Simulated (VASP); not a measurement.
Y (an interface model):

```
Y
1.0
     3.64466    0.00000    0.00000
    -1.82233    3.15637    0.00000
     0.00000    0.00000   22.82256
Y
8
Direct
  0.00000 0.00000 0.00048
  0.33333 0.66667 0.12500
  0.00000 0.00000 0.24952
  0.33333 0.66667 0.37500
  0.66667 0.33333 0.50048
  0.33333 0.66667 0.62500
  0.66667 0.33333 0.74952
  0.33333 0.66667 0.87500
```

The cell was built by a generator and needn't be a form met in nature.

Base run:

- Program: VASP 6.6.1
- Functional: PBE
- Potentials or basis: VASP PAW PBE potentials, release 64 (Y_sv)
- Cutoff: 520 eV
- k mesh: 15 × 15 × 4
- Occupations: methfessel-paxton, width 0.1 eV
- Spin: no spin polarisation

Its results: band gap on the k mesh none (metal or under the smearing width); pressure -0.4 GPa.

The run is repeated on the same cell with these changes: occupations from methfessel-paxton, width 0.1 eV to gaussian, width 0.6 eV. What comes out?

Band gap on the k mesh none (metal or under the smearing width); pressure 0.4 GPa.

Time and hardware: of two timed runs behind this (PBE single point; inputs of 8 atoms), the shorter needed 9.9 min of wall time and the longer 10 min, on 2 MPI ranks of Intel Xeon 6975P-C (Granite Rapids). Launch command: `mpirun -np 2 vasp_std > vasp.out`. The hosts were shared with other jobs, which can slow a run.
